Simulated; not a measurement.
Theory: DFT PBE, scalar-relativistic, plane waves, PAW. Each cell gets a short relaxation within its symmetry: 420 eV, a coarse mesh through Γ, smearing of 0.2 eV, at most 16 steps to 0.08 eV/Å and 0.8 GPa. No spin polarisation. Energies are free energies per atom, good to about 0.1 eV/atom between metallic cells, end volumes are rough, and groups of ends are read at 0.1 Å.

Two trial cells of CaB₆, not yet relaxed:

Cell 1.

```
Ca B
1.0
     4.34519    0.00000    0.00000
     0.00000    4.34519    0.00000
     0.00000    0.00000    4.34519
Ca B
1 6
Direct
  0.50000 0.50000 0.50000
  0.23463 0.00000 0.00000
  0.76537 0.00000 0.00000
  0.00000 0.23463 0.00000
  0.00000 0.76537 0.00000
  0.00000 0.00000 0.23463
  0.00000 0.00000 0.76537
```

Cell 2.

```
Ca B
1.0
     4.03840    0.00000    0.00000
    -2.01920    3.49736    0.00000
     0.00000    0.00000    5.03618
Ca B
1 6
Cartesian
  0.0000 0.0000 0.0000
  0.0000 2.3316 2.5181
  2.0192 1.1658 2.5181
  0.0000 2.3316 0.7917
  0.0000 2.3316 4.2445
  2.0192 1.1658 4.2445
  2.0192 1.1658 0.7917
```

Question: Does the order of the two change on relaxation?

Answer: As given, cell 2 is lower by 0.18 eV/atom. Relaxed, cell 1 is lower by 1.04 eV/atom, so the order turns round. Cell 1 goes from Pm-3m at 11.7 Å³/atom to Pm-3m at 10.2 Å³/atom and gains 1.70 eV/atom. Cell 2 goes from P6/mmm at 10.2 Å³/atom to P6/mmm at 13.4 Å³/atom and gains 0.48 eV/atom. The closest pair in cell 1 goes from B–B at 1.44 Å to B–B at 1.67 Å. The closest pair in cell 2 goes from B–B at 1.58 Å to B–B at 1.56 Å. At the end: counting B atoms around Ca (those within 1.25 times the shortest such distance or 1.15 times the sum of covalent radii), cell 1 has Ca 24 and cell 2 has Ca 12. Cell 1 holds B–B bonds in all directions (shortest 1.67 Å); cell 2 holds B–B chains (shortest 1.56 Å).

Of two of the runs behind this (PBE cell relaxation; inputs of 7 atoms), the shorter needed 6.1 s of wall time and the longer 7.7 s, on one thread of Intel Xeon at 2.3 GHz. Launch command: `dft run input.yaml --threads 1 --pin off --max-ram 2560MiB --backend cpu --events-out ev --progress --plain --runs-dir out`. The hosts were shared, so the times are rough. The program was a development build.
